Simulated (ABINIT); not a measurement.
Crystal: YN.

```
Y N
1.0
     3.35489    0.00000    0.00000
    -1.67744    2.90542    0.00000
     0.00000    0.00000    3.05272
Y N
1 1
Direct
  0.66667 0.33333 0.00000
  0.33333 0.66667 0.50000
```

The cell was built by a generator and needn't be a form met in nature.

```yaml
Program: ABINIT 10.8.3 (patched build)
Task: single point
Functional: PBE
Potentials_or_basis: JTH PAW PBE v2.0
Cutoff: 707 eV
k_mesh: 9 × 9 × 9
Occupations: fermi-dirac, width 0.05 eV
Spin: no spin polarisation
```

On this cell: pressure -0.1 GPa; largest force under 0.003 eV/Å; band gap on the k mesh 0.11 eV, direct.

The same run follows on a disturbed copy (atoms moved at random, drawn with an rms of 0.05 Å):

```
Y N
1.0
     3.35489    0.00000    0.00000
    -1.67744    2.90542    0.00000
     0.00000    0.00000    3.05272
Y N
1 1
Direct
  0.67574 0.34709 0.00966
  0.34432 0.69308 0.49398
```

Task: What does the disturbed cell give?

Result: The energy moves by -0.2 meV/atom; pressure 0.1 GPa; largest force 0.142 eV/Å; band gap on the k mesh 0.53 eV, indirect (least direct gap 0.54 eV).

Forces on the atoms (eV/Å):
```
Y   -0.041  0.115  0.072
N    0.041 -0.115 -0.072
```

Stress tensor (GPa, compression positive):
```
 0.17 -0.01  0.03
-0.01  0.05 -0.09
 0.03 -0.09  0.00
```

Caveats: an odd mesh through Γ misses points on the zone boundary, where band edges often lie.

Time and hardware: of two timed runs behind this (PBE single point; inputs of 2 atoms), the shorter needed 70 s of wall time and the longer 3.1 min, on one thread of Arm Neoverse V1. Launch command: `abinit run.abi > log 2>&1`. The hosts were shared with other jobs, which can slow a run.
